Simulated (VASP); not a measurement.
# AlN: equation of state in the RPA

AlN, F-43m (no. 216), 2 atoms in the cell. PBE, RPA total energies; PAW potentials Al_GW, N_GW (PBE set).

k mesh of the exchange step: 8 × 8 × 8; Volumes (share of the given one): 0.92, 0.96, 1, 1.04, 1.08.

## Input

INCAR.step1:
```
SYSTEM = AlN
ISMEAR = 0
SIGMA = 0.05
EDIFF = 1E-8
PREC = Accurate
LASPH = .TRUE.
LREAL = .FALSE.
LCHARG = .FALSE.
ENCUT = 600
GGA = PE
LWAVE = .TRUE.
ALGO = Normal
KPAR = 4
```

INCAR.step2:
```
SYSTEM = AlN
ISMEAR = 0
SIGMA = 0.05
EDIFF = 1E-8
PREC = Accurate
LASPH = .TRUE.
LREAL = .FALSE.
LCHARG = .FALSE.
ENCUT = 600
GGA = PE
ALGO = Eigenval
NELM = 1
LWAVE = .FALSE.
PRECFOCK = Fast
LHFCALC = .TRUE.
AEXX = 1.0
ALDAC = 0.0
AGGAC = 0.0
HFRCUT = -1
KPAR = 4
```

INCAR.step3:
```
SYSTEM = AlN
ISMEAR = 0
SIGMA = 0.05
EDIFF = 1E-8
PREC = Accurate
LASPH = .TRUE.
LREAL = .FALSE.
LCHARG = .FALSE.
ENCUT = 600
GGA = PE
ALGO = ACFDT
NOMEGA = 10
LWAVE = .FALSE.
PRECFOCK = Fast
ESF_SPLINES = .TRUE.
```

KPOINTS.step1:
```
k-points
0
Gamma
  8 8 8
```

KPOINTS.step3:
```
k-points
0
Gamma
  4 4 4
```

POSCAR.step1:
```
AlN
1.0
    0.0000000000      2.1241277326      2.1241277326
    2.1241277326      0.0000000000      2.1241277326
    2.1241277326      2.1241277326      0.0000000000
Al N
1 1
Direct
    0.0000000000      0.0000000000      0.0000000000
    0.2500000000      0.2500000000      0.2500000000
```

POSCAR.step4:
```
AlN
1.0
    0.0000000000      2.1544765148      2.1544765148
    2.1544765148      0.0000000000      2.1544765148
    2.1544765148      2.1544765148      0.0000000000
Al N
1 1
Direct
    0.0000000000      0.0000000000      0.0000000000
    0.2500000000      0.2500000000      0.2500000000
```

POSCAR.step7:
```
AlN
1.0
    0.0000000000      2.1839935596      2.1839935596
    2.1839935596      0.0000000000      2.1839935596
    2.1839935596      2.1839935596      0.0000000000
Al N
1 1
Direct
    0.0000000000      0.0000000000      0.0000000000
    0.2500000000      0.2500000000      0.2500000000
```

POSCAR.step10:
```
AlN
1.0
    0.0000000000      2.2127336128      2.2127336128
    2.2127336128      0.0000000000      2.2127336128
    2.2127336128      2.2127336128      0.0000000000
Al N
1 1
Direct
    0.0000000000      0.0000000000      0.0000000000
    0.2500000000      0.2500000000      0.2500000000
```

POSCAR.step13:
```
AlN
1.0
    0.0000000000      2.2407458728      2.2407458728
    2.2407458728      0.0000000000      2.2407458728
    2.2407458728      2.2407458728      0.0000000000
Al N
1 1
Direct
    0.0000000000      0.0000000000      0.0000000000
    0.2500000000      0.2500000000      0.2500000000
```

Commands (each step's output is kept before the next begins):
```
cat potpaw_PBE.64/Al_GW/POTCAR potpaw_PBE.64/N_GW/POTCAR > POTCAR
cp INCAR.step1 INCAR
cp KPOINTS.step1 KPOINTS
cp POSCAR.step1 POSCAR
mpirun -np 4 vasp_std > vasp.out
cp INCAR.step2 INCAR
mpirun -np 4 vasp_std > vasp.out
rm WAVECAR CHG
cp INCAR.step3 INCAR
cp KPOINTS.step3 KPOINTS
mpirun -np 4 vasp_std > vasp.out
rm WAVECAR CHG
cp INCAR.step1 INCAR
cp KPOINTS.step1 KPOINTS
cp POSCAR.step4 POSCAR
mpirun -np 4 vasp_std > vasp.out
cp INCAR.step2 INCAR
mpirun -np 4 vasp_std > vasp.out
rm WAVECAR CHG
cp INCAR.step3 INCAR
cp KPOINTS.step3 KPOINTS
mpirun -np 4 vasp_std > vasp.out
rm WAVECAR CHG
cp INCAR.step1 INCAR
cp KPOINTS.step1 KPOINTS
cp POSCAR.step7 POSCAR
mpirun -np 4 vasp_std > vasp.out
cp INCAR.step2 INCAR
mpirun -np 4 vasp_std > vasp.out
rm WAVECAR CHG
cp INCAR.step3 INCAR
cp KPOINTS.step3 KPOINTS
mpirun -np 4 vasp_std > vasp.out
rm WAVECAR CHG
cp INCAR.step1 INCAR
cp KPOINTS.step1 KPOINTS
cp POSCAR.step10 POSCAR
mpirun -np 4 vasp_std > vasp.out
cp INCAR.step2 INCAR
mpirun -np 4 vasp_std > vasp.out
rm WAVECAR CHG
cp INCAR.step3 INCAR
cp KPOINTS.step3 KPOINTS
mpirun -np 4 vasp_std > vasp.out
rm WAVECAR CHG
cp INCAR.step1 INCAR
cp KPOINTS.step1 KPOINTS
cp POSCAR.step13 POSCAR
mpirun -np 4 vasp_std > vasp.out
cp INCAR.step2 INCAR
mpirun -np 4 vasp_std > vasp.out
rm WAVECAR CHG
cp INCAR.step3 INCAR
cp KPOINTS.step3 KPOINTS
mpirun -np 4 vasp_std > vasp.out
```

## Result

- RPA volume at rest (Å³/atom): 10.61
- RPA bulk modulus (GPa): 193
- PBE volume at rest (Å³/atom): 10.64
- PBE bulk modulus (GPa): 194
- Exact exchange without correlation: volume at rest (Å³/atom): 10.28
- Exact exchange without correlation: bulk modulus (GPa): 239

Energy against volume (meV/atom, each curve from its lowest point):

| Volume (Å³/atom) | PBE | Exact exchange, no correlation | RPA total |
|---|---|---|---|
| 9.584 | 74.2 | 37.7 | 70.8 |
| 10 | 24.2 | 4.8 | 22 |
| 10.42 | 1.1 | 0 | 0 |
| 10.83 | 0 | 19.6 | 1.1 |
| 11.25 | 17.1 | 58.9 | 18.9 |

VASP 6.6.1 took 529 s on 4 cores (Intel Xeon 6975P-C (Granite Rapids)), a shared host.
